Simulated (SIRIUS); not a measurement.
CuO:

```
CELL_PARAMETERS angstrom
2.55255 0.00000 0.00000
0.00000 2.55255 0.00000
0.00000 0.00000 2.55255
ATOMIC_POSITIONS crystal
Cu 0.00000 0.00000 0.00000
O 0.50000 0.50000 0.50000
```

Measurements of this composition are mostly on another form, of space group No. 15.

| Property | Result |
| --- | --- |
| Program | SIRIUS 7.12.0 |
| Task | relaxation of cell and atoms |
| Functional | PBE |
| Dispersion | D3 |
| Potentials or basis | PseudoDojo 0.4.1 PBE standard (scalar relativistic) |
| Cutoff | 1254 eV |
| Density cutoff | 5016 eV |
| k mesh | 5 × 5 × 5 |
| Occupations | fermi-dirac, width 0.05 eV |
| Spin | no spin polarisation |

At the start: pressure 15.7 GPa; volume 8.32 Å³/atom.

Task: Where does the relaxation end?

Result: Over 4 steps the energy falls by 27.8 meV/atom and the volume is 8.92 Å³/atom (+7.2 %); space group Pm-3m (No. 221, to 0.05 Å).

Step by step:
| step | energy change (eV) | largest force (eV/Å) | pressure (GPa) | volume (Å³) |
| --- | --- | --- | --- | --- |
| 1 | 0.0000 | 0.0000 | 15.74 | 16.63 |
| 2 | -0.0248 | 0.0000 | 11.34 | 16.92 |
| 3 | -0.0554 | 0.0000 | 0.84 | 17.76 |
| 4 | -0.0557 | 0.0000 | 0.06 | 17.83 |

Final structure:
```cif
data_structure
_symmetry_space_group_name_H-M 'P 1'
_symmetry_Int_Tables_number 1
_cell_length_a 2.6125
_cell_length_b 2.6125
_cell_length_c 2.6125
_cell_angle_alpha 90.000
_cell_angle_beta 90.000
_cell_angle_gamma 90.000
_cell_volume 17.83
loop_
_atom_site_label
_atom_site_type_symbol
_atom_site_fract_x
_atom_site_fract_y
_atom_site_fract_z
_atom_site_occupancy
Cu1 Cu 0.00000 0.00000 0.00000 1
O1 O 0.50000 0.50000 0.50000 1
```

Caveat: the k mesh is coarse (spacing up to 0.49 Å⁻¹), so the values aren't converged; an odd number of electrons without spin polarisation forces a metal; a magnetic or distorted state may lie lower; the run has no spin polarisation; pairwise dispersion overbinds metals, which lowers pressure and volume.

Time and hardware: the PBE+D3 cell relaxation behind this (2 atoms in its input) took 28 s on one thread of AMD EPYC 7B13 (Zen 3). The host was shared with other jobs, which can slow a run.
